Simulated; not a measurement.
A run on AsBi as a puckered monolayer left the output below. The cell was relaxed with r2SCAN and then strained (uniaxial +1.0 % along x, other directions held), with the atoms relaxed again with r2SCAN; k points keep the names of the unstrained zone.

Structure:
```cif
data_structure
_symmetry_space_group_name_H-M 'P 1'
_symmetry_Int_Tables_number 1
_cell_length_a 4.7799
_cell_length_b 4.1406
_cell_length_c 28.7880
_cell_angle_alpha 90.000
_cell_angle_beta 90.000
_cell_angle_gamma 90.000
_cell_volume 569.76
loop_
_atom_site_label
_atom_site_type_symbol
_atom_site_fract_x
_atom_site_fract_y
_atom_site_fract_z
_atom_site_occupancy
As1 As 0.03389 0.00000 0.37176 1
Bi1 Bi 0.42195 0.50000 0.38104 1
Bi2 Bi 0.57805 0.50000 0.27895 1
As2 As 0.96611 0.00000 0.28823 1
```
Periodic in the plane only; c spans the vacuum.

The log, with set-up remarks and timings taken out:
```
scf.n_extra_bands = 5 over 30 filled bands (N_el = 60.0): the run solves 35 bands
Crystal: 4 atoms, lattice volume = 569.758 Å³
Basis set: ecut = 500 eV, 14519 PW (Γ)
Symmetry: 4 space group operations
Space group: P2/m (ITA 10)
k-points: 16 of 36
preconditioner: auto → Resta (q_TF=auto, 1.875 Å⁻¹)  ε∞=1.7  [insulator: Δε(μ)=0.803 eV  σ=0.020 eV  ℏωp=7.0 eV]
SCF converged after 7 iterations
Free energy (F): -34550.929186 eV
Fermi energy:    -3.820492 eV
--- Per-component energies (eV) ---
  E_band       = -1556.392680
  E_kinetic    = 806.415285
  E_local      = -98291.831628
  E_nonlocal   = -218.225902
  E_hartree    = 48373.148840
  E_xc         = -427.913782
  E_vxc        = -479.258350
  E_paw        = -25072.494111
  E_vpaw       = -150.790507
  E_vtau       = 30.991791
  E_ewald      = 40281.136396
  E_core_change = -1.163721
--- Forces (eV/Å), atoms counted from 1 ---
  atom   1  As    -0.00051      0.00000    -0.00210
  atom   2  Bi    -0.00071      0.00000      0.00065
  atom   3  Bi      0.00071      0.00000    -0.00065
  atom   4  As      0.00051      0.00000      0.00210
--- 2D stress c σ (N/m, compression-positive) ---
       -0.159130       0.000000       0.000000
        0.000000      -0.217705       0.000000
        0.000000       0.000000       0.000000
  P = ½ c Tr σ = -0.1884 N/m
--- Band table (eV; the first three rows and the last of 16) ---
  k-point 0: bands = […, -8.2186, -7.5484, -7.0298, -5.6692, -5.3580, -4.5385, -3.4339, -1.6945 (-1.6944°), -1.5097 (-1.5096°), -0.8219, …]
  k-point 1: bands = […, -8.1268, -7.3382, -7.1694, -5.6400, -5.5061, -4.7820, -3.2025, -1.9942, -1.4319 (-1.4319°), -0.7100, …]
  k-point 2: bands = […, -7.8848, -6.9063, -6.8177, -5.7236, -5.7175, -5.0892, -3.0751, -2.6139, -2.3161, -1.8357, …]
  k-point 15: bands = […, -8.7959, -8.7955, -7.8794, -7.4341, -6.1307, -5.5083, -1.7534, -1.3728, 0.1161, 0.2007, …]
```

bands.tsv, columns around the gap (it counts bands from 0):
```tsv
# k_distance	band_25	band_26	band_27	band_28	band_29	band_30	band_31	band_32	band_33
# fermi_ev = -3.820492
# [0, 0, 0] at k_distance = 0.000000
# [0.5, 0, 0] at k_distance = 0.657257
# [0.5, 0.5, 0] at k_distance = 1.415985
# [0, 0.5, 0] at k_distance = 2.073242
# [0.4, 0, 0] at k_distance = 2.996356
# [0.394857, 0, 0] at k_distance = 3.003116
# levels_relative_to = fermi_ev
0.000	-3.728	-3.209	-1.849	-1.537	-0.718	0.387	2.126	2.311	2.999
0.657	-2.748	-2.352	-1.448	-1.162	-0.475	0.525	1.132	1.942	2.207
1.416	-4.975	-4.059	-3.614	-2.310	-1.688	2.067	2.448	3.937	4.021
2.073	-2.800	-2.656	-2.285	-1.721	-1.619	0.810	0.960	1.067	1.667
2.996	-2.485	-2.450	-1.648	-1.401	-0.051	0.151	1.504	1.848	1.885
3.003	-2.497	-2.427	-1.682	-1.398	-0.054	0.158	1.521	1.847	1.871
```
In order the rows are Γ, X, S, Y, Γ–X (0.80), Γ–X (0.79).

Question: Which of these blocks stood in the input: relax, gw, phonons, dielectric, magnetization (spin_orbit)?

Answer: None of them. A single point prints forces and stress when the output block asks for them.

Question: Which k mesh was typed?

Answer: 6×6×1, Γ-centred.

Question: How were the bands filled?

Answer: With smearing of width σ = 0.02 eV (Fermi-Dirac in this run).

Question: Which functional?

Answer: r2SCAN. The term E_vtau belongs to a meta-GGA, which reads the kinetic-energy density. There is no exchange loop, so no exact exchange. The lines shown narrow the functional down without fixing it; this is the one that was run.

Run as `dft run input.yaml --threads 4 --pin off --max-ram 5529MiB --backend cpu --events-out ev --progress --plain --runs-dir out`. Wall time 11 s on 4 threads of Intel(R) Xeon(R) 6975P-C (Granite Rapids), with other jobs on the host, load about 0.4 per core; peak host memory 2.1 GiB.

Note: simulated data, non-magnetic, for a generated structure that need not be the stable one.

Spin-orbit coupling is left out; in compounds of Pb, Bi, Tl or Hg it can lower a gap by up to about 1 eV, split its edges or invert the bands.
